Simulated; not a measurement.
# Property card for ZrTiGe₄

Level of theory: DFT PBE, scalar-relativistic, plane waves, PAW.

Plane waves to 420 eV, a k mesh through Γ of 10×10×10 on the computed 6-atom cell and Gaussian smearing (0.10 eV); no spin polarisation.

The structure is relaxed at this level of theory with its symmetry kept, and needn't be the ground state of this composition.

```cif
data_structure
_symmetry_space_group_name_H-M 'Amm2'
_symmetry_Int_Tables_number 38
_cell_length_a 3.7661
_cell_length_b 3.7709
_cell_length_c 14.7516
_cell_angle_alpha 90.000
_cell_angle_beta 90.000
_cell_angle_gamma 90.000
_cell_volume 209.50
loop_
_atom_site_label
_atom_site_type_symbol
_atom_site_symmetry_multiplicity
_atom_site_Wyckoff_symbol
_atom_site_fract_x
_atom_site_fract_y
_atom_site_fract_z
_atom_site_occupancy
Zr1 Zr 2 a 0.00000 0.50000 0.39434 1
Ti1 Ti 2 b 0.50000 0.00000 0.10393 1
Ge1 Ge 2 b 0.50000 0.00000 0.44493 1
Ge2 Ge 2 a 0.00000 0.50000 0.06683 1
Ge3 Ge 2 a 0.00000 0.00000 0.24520 1
Ge4 Ge 2 b 0.50000 0.50000 0.24477 1
```

| Quantity | Value |
| --- | --- |
| Space group | Amm2 (No. 38) |
| Volume per atom | 117.8 bohr³ |
| Formation energy from the elements' standard states (uncorrected) | -0.504 eV/atom |
| Kohn–Sham band gap | none (metal) |
| Density of states at the Fermi level | 1.5 states/eV per cell |
| Orbital (Löwdin) character within 0.5 eV of the Fermi level | Ti 3d 41 %, Ge 4p 27 %, Zr 4d 21 % |
| Bader charge by site (e) | Zr (1 in the cell) 1.33, Ti (1 in the cell) 1.20, Ge (1 in the cell) -0.87, Ge (1 in the cell) -0.71, Ge (1 in the cell) -0.48, Ge (1 in the cell) -0.48 |

The cell was found from a structure generator's guess, not taken from experiment. Löwdin shares on free-atom orbitals overweight diffuse shells.

Wall times with 6 atoms in the input, where recorded: PBE single point, 2.3 min; PBE cell relaxation, 2.5 min. They ran on 4 threads of Intel Xeon at 2.5 GHz (Skylake/Cascade Lake). Launch command: `dft run input.yaml --threads 4 --pin off --max-ram 8192MiB --backend cpu --events-out ev --progress --plain --runs-dir out`. The times give a sense of scale, and aren't a controlled comparison. The hosts were shared with other jobs. The program was a development build.
